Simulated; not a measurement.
# GeF4: the cost of one run

Computed with an electronic-structure code (DFT PBE, scalar-relativistic, plane waves, PAW, unless a step's input says otherwise).

## Step 1: Starting point

It takes space group Cmmm (No. 65, orthorhombic). The conventional cell has a = 6.832 Å, b = 7.759 Å, c = 3.000 Å, α = 90.00°, β = 90.00°, γ = 90.00°. Ge (site symmetry mmm) has 6 F at 1.72 to 1.94 Å as nearest neighbours. F (site symmetry m2m) has 1 Ge at 1.72 Å as nearest neighbours. F (site symmetry 2mm) is surrounded by 2 Ge at 1.94 Å.

Coordinates:

```xyz
5
Lattice="3.4158 -3.8797 0.0000 3.4158 3.8797 0.0000 0.0000 0.0000 2.9999" Properties=species:S:1:pos:R:3 pbc="T T T"
Ge    0.0000    0.0000    0.0000
F     3.4158   -2.1557    0.0000
F     3.4158    2.1557    0.0000
F     5.5959    0.0000    1.4999
F     1.2357    0.0000    1.4999
```

The start is the relaxed end of an invented cell (made as: ordered vacancies on the cation sites of rutile (Cmmm, No. 65)), taken up again for a closer look.

## Step 2: The guess as it stands, on a coarse mesh

File input.yaml:

```yaml
crystal:
  lattice:
    - [3.4158071, -3.8797271, 0.0]
    - [3.4158071, 3.8797271, 0.0]
    - [0.0, 0.0, 2.9998961]
  atoms:
    - { symbol: Ge, position: [0.0, 0.0, 0.0] }
    - { symbol: F, position: [0.777813, 0.222187, 0.0] }
    - { symbol: F, position: [0.222187, 0.777813, 0.0] }
    - { symbol: F, position: [0.819117, 0.819117, 0.5] }
    - { symbol: F, position: [0.180883, 0.180883, 0.5] }
basis:
  ecutwfc: 420
kpoints:
  mp_grid: { grid: [4, 4, 6] }
hamiltonian:
  xc: pbe
scf:
  occupations: { method: gaussian, width: 0.1 }
  lower_state_search: "off"
output:
  forces: true
  stress: true
  eigenvalues: true
```

Run with:

```bash
$ dft run input.yaml --threads 1 --pin off --max-ram 3072MiB --backend cpu --events-out ev --progress --plain --runs-dir out
```

Q: Estimate wall time and peak memory on 1 thread of Arm Neoverse V2, shared host.

About 3.2 s, with a peak of 0.33 GiB.
